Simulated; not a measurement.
Two free-standing sheets computed with an electronic-structure code: HfO2 (2H monolayer, relaxed with r2SCAN, a = 3.096 Å); SnO2 (2H monolayer, relaxed with r2SCAN, a = 3.062 Å). Levels count from the vacuum; they are Kohn-Sham or hybrid levels of free sheets, without interface dipoles, strain from stacking or quasiparticle shifts. No magnetic order and no zero-point or thermal terms; whether a cell exists isn't addressed.

| level | HfO2 valence top (eV) | HfO2 conduction bottom (eV) | SnO2 valence top (eV) | SnO2 conduction bottom (eV) |
| --- | --- | --- | --- | --- |
| PBE | -8.13 | -6.07 | -8.41 | -7.74 |
| r2SCAN | -8.55 | -6.06 | -8.86 | -7.81 |
| HSE06 | -9.38 | -5.83 | -9.70 | -7.72 |
| HSE06+SOC | -9.37 | -5.89 | -9.69 | -7.72 |
| PBE0 | -9.79 | -5.47 | -10.11 | -7.40 |

**Work out the band offsets of the pair with HSE06+SOC.** Valence offset: -9.37 − (-9.69) = 0.32 eV, with HfO2 on top. Conduction offset: |-5.89 − (-7.72)| = 1.83 eV, with SnO2 lower.

**Which type of alignment is that, and where do carriers collect?** Type II: holes collect in HfO2 and electrons in SnO2, across an interlayer gap of -7.72 − (-9.37) = 1.65 eV. All levels in the table give this type.

**What is the lattice mismatch?** (3.062 − 3.096)/3.096 = -1.1 %, small enough for a commensurate stack with little strain.

**Do the edges of SnO2 straddle the water redox levels at pH 0, −4.44 and −5.67 eV?** The conduction bottom, -7.72 eV, lies 3.28 eV below H⁺/H₂, and the valence top, -9.69 eV, 4.02 eV below O₂/H₂O: no.

Only the levels marked +SOC include spin-orbit coupling.

Where an edge lies off the special points, it is a point of the mesh or the k point where a search put PBE's edge or least direct gap, reused for the other functionals, whose own edges may lie a little apart; PBE's own value is read along its path and can be a few hundredths of an eV high.

The meshes of the hybrids are coarse, so their gaps aren't converged to the digits shown.

For some runs the program warns that the potential is rough where the density is thin, which bears on empty states near the vacuum.

Time and hardware: 14 timed runs behind this (inputs of 3 atoms) took 7.1 to 47 s of wall time each (median 22 s), on 1 to 2 threads of AMD EPYC 7R13 (Zen 3), plus one NVIDIA H100 GPU for 10 of the runs. For example: PBE band structure (2 runs), 7.1 to 13 s each on 1 to 2 threads; PBE relaxation (2 runs), 9 to 23 s each on one NVIDIA H100 GPU, with 1 to 2 threads; r2SCAN single point (2 runs), 11 to 22 s each on 1 to 2 threads; HSE06 single point (2 runs), 23 to 47 s each on one NVIDIA H100 GPU, with 1 to 2 threads. The times give a sense of scale, and aren't a controlled comparison. The hosts were shared with other jobs. The program was a development build.
